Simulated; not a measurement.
**Ru, fcc: geometry optimisation**

Computed with DFT, RPBE, plane waves (420 eV) with PAW, scalar-relativistic. The PAW files were generated under PBE, with cores re-solved for the functional.

k-point mesh 14×14×14, Fermi-Dirac smearing 0.1 eV, no spin polarisation. Cell and atoms relax.

Starting structure:

```
Ru
1.0
     0.00000    1.89243    1.89243
     1.89243    0.00000    1.89243
     1.89243    1.89243    0.00000
Ru
1
Cartesian
  0.0000 0.0000 0.0000
```

Question: What cell does the relaxation end in?

Answer: Fm-3m with a = 3.831 Å; 14.05 Å³ per atom against 13.55 at the start (3.7 %).

Question: How much energy does the relaxation gain?

Answer: 17.2 meV per atom.

Path of the relaxation (the plane waves are chosen anew near the end, which can shift the energy a little):

| step | E − E(final) (meV/atom) | V (Å³/atom) | P (GPa) | max force (eV/Å) |
| --- | --- | --- | --- | --- |
| 0 | 17.20 | 13.555 | 11.41 | 0.000 |
| 1 | 13.92 | 14.530 | -8.77 | 0.000 |
| 2 | 0.35 | 14.089 | -0.66 | 0.000 |
| 3 | 0.26 | 14.055 | 0.04 | 0.000 |
| 4 | 0.00 | 14.055 | 0.01 | 0.000 |

The RPBE relaxation behind this took 2.2 s of wall time on 2 threads of Intel Xeon Platinum 8375C (Ice Lake). The host was shared, and the program was a development build.
